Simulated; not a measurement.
# Yb, beta-Sn type: geometry optimisation

The calculation used an electronic-structure code, DFT, revPBE, plane waves (420 eV) with PAW, scalar-relativistic. The PAW files were generated under PBE, with cores re-solved for the functional.

k-point mesh 10×10×7, Fermi-Dirac smearing 0.1 eV, no spin polarisation. Cell and atoms relax.

Starting structure:

```xyz
2
Lattice="-3.4112 3.4112 1.8625 3.4112 -3.4112 1.8625 3.4112 3.4112 -1.8625" Properties=species:S:1:pos:R:3 pbc="T T T"
Yb    0.0000    0.0000    0.0000
Yb    0.0000    3.4112    0.9313
```

What cell does the relaxation end in?

P6_3/mmc with a = 3.761 Å, c = 6.184 Å (c/a = 1.644); 37.88 Å³ per atom against 43.35 at the start (-12.6 %).

The cell has left the beta-Sn structure type; it ends in P6_3/mmc.

How much energy does the relaxation gain?

340.6 meV per atom.

The k-point mesh keeps fewer symmetry operations than the starting structure has, so the cell can leave it.

The revPBE relaxation behind this (2 atoms in its input) took 3.4 min (wall time) on 2 threads (processor not recorded). The program was a development build.
